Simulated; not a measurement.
Method: DFT PBE, scalar-relativistic, plane waves, PAW. Cutoff 420 eV, Γ-centred meshes of about 0.25 Å⁻¹ or finer for metals and 0.3 Å⁻¹ for insulators (2π included), Gaussian smearing. Collinear spin where magnetic atoms keep a moment.

All energies are static (0 K, no zero-point motion).

Two relaxed structures of NaMnCl3:

A. (ferromagnetic moments up to 4.2 μB)

```
CELL_PARAMETERS angstrom
4.79314 0.00000 0.00000
0.00000 4.79314 0.00000
0.00000 0.00000 6.06244
ATOMIC_POSITIONS crystal
Na 0.00000 0.00000 0.89931
Mn 0.50000 0.50000 0.51462
Cl 0.50000 0.50000 0.13463
Cl 0.00000 0.50000 0.64667
Cl 0.50000 0.00000 0.64667
```

B. (ferromagnetic moments up to 4.4 μB)

```
CELL_PARAMETERS angstrom
5.01095 0.00000 0.00000
0.00000 5.01095 0.00000
0.00000 0.00000 5.01095
ATOMIC_POSITIONS crystal
Na 0.50000 0.50000 0.50000
Mn 0.00000 0.00000 0.00000
Cl 0.00000 0.50000 0.00000
Cl 0.00000 0.00000 0.50000
Cl 0.50000 0.00000 0.00000
```

Problem. Which would you expect to be lower, and how large is the difference?

Solution. A is lower, by 45 meV/atom. A has space group P4mm (No. 99), 27.9 Å³/atom and a gap of 1.67 eV on its mesh; B has the cubic perovskite type, space group Pm-3m (No. 221), 25.2 Å³/atom and a gap of 0.97 eV. Counting Cl atoms around Mn and Na (those within 1.25 times the shortest such distance or 1.15 times the sum of covalent radii; a plus sign parts nearer from farther groups; the shortest distance is added where it is long for a bond), A has Na 4, Mn 1+4 and B has Na 12 from 3.5 Å, Mn 6. In A, Na is surrounded by 4 Cl at 2.84 Å; Mn is surrounded by 1 Cl at 2.30 Å and 4 Cl at 2.53 Å; Cl on a site of symmetry 4mm is surrounded by 1 Mn at 2.30 Å; 1 more site not described. In B, Na has 12 Cl at 3.54 Å; Mn has 6 Cl at 2.51 Å; around Cl lie 2 Mn at 2.51 Å, 4 Na at 3.54 Å and 8 Cl at 3.54 Å. Both come from trial cells of a structure search, whose lowest cell (Pmc2_1, 23.8 Å³/atom) lies 27 meV/atom below the lower of the two. The part of the Crystallography Open Database at hand lists NaMnCl3 in space group No. 148, which no cell shown has.

No dispersion correction is applied, so the spacing and binding between layers, chains or molecules are poorly described (P4mm), and this can change margins and order among such cells. Kohn–Sham gaps at this level usually fall short of measured ones. No Hubbard U is applied to the 3d shell of Mn. The magnetic state reached may not be the lowest. Cells relaxed within their symmetry can be saddle points. Some types were kept out of the candidates beforehand, so the set may lack a known form.

Cost: 3 of the runs behind this (PBE cell relaxation; inputs of 5 to 10 atoms) took 30 s to 6.8 min of wall time each, on one thread of Arm Neoverse V1. Launch command: `dft run input.yaml --threads 1 --pin off --max-ram 2560MiB --backend cpu --events-out ev --progress --plain --runs-dir out`. The hosts were shared with other jobs. The program was a development build.
